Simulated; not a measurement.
All numbers below come from DFT PBE, scalar-relativistic, plane waves, PAW. Cutoff 420 eV, Γ-centred meshes of about 0.25 Å⁻¹ or finer for metals and 0.3 Å⁻¹ for insulators (2π included), Gaussian smearing. No spin polarisation.

This relaxed ScGa₂N₃ cell comes from a structure search over trial cells.

```cif
data_structure
_symmetry_space_group_name_H-M 'P 1'
_symmetry_Int_Tables_number 1
_cell_length_a 5.7759
_cell_length_b 5.7759
_cell_length_c 5.2438
_cell_angle_alpha 90.000
_cell_angle_beta 90.000
_cell_angle_gamma 59.981
_cell_volume 151.47
loop_
_atom_site_label
_atom_site_type_symbol
_atom_site_fract_x
_atom_site_fract_y
_atom_site_fract_z
_atom_site_occupancy
Sc1 Sc 0.17516 0.82484 0.00605 1
Sc2 Sc 0.82484 0.17516 0.50605 1
Ga1 Ga 0.50372 0.83597 0.49784 1
Ga2 Ga 0.49628 0.16403 0.99784 1
Ga3 Ga 0.16403 0.49628 0.49784 1
Ga4 Ga 0.83597 0.50372 0.99784 1
N1 N 0.52062 0.83126 0.12178 1
N2 N 0.16874 0.47938 0.12178 1
N3 N 0.82007 0.17993 0.09972 1
N4 N 0.47938 0.16874 0.62178 1
N5 N 0.83126 0.52062 0.62178 1
N6 N 0.17993 0.82007 0.59972 1
```

Task: Is it a true minimum?

Result: As far as tested, yes. The phonons at Γ show no imaginary mode. After random moves of the atoms it relaxes back. Other q points weren't tested. The optical modes at Γ run from 141 to 625 cm⁻¹ without the long-range field that lifts LO modes in polar insulators. Sc is surrounded by 4 N at 2.10–2.13 Å; around Ga lie 4 N at 1.97–1.99 Å; N on a site of symmetry 1 has 3 Ga at 1.97 Å and 1 Sc at 2.10 Å; around N on a site of symmetry m lie 2 Ga at 1.99 Å and 2 Sc at 2.11–2.13 Å.

Wall time of the runs, where recorded: PBE cell relaxation (12 atoms), 4.7 min on one thread; PBE phonon run, 15 min on 3 threads. They ran on AMD EPYC 7R43 (Zen 3). Launch command of the longer: `dft run input.yaml --threads 3 --pin off --max-ram 7680MiB --backend cpu --events-out ev --progress --plain --runs-dir out`. The times give a sense of scale, and aren't a controlled comparison. The hosts were shared, so the times are rough. The program was a development build.
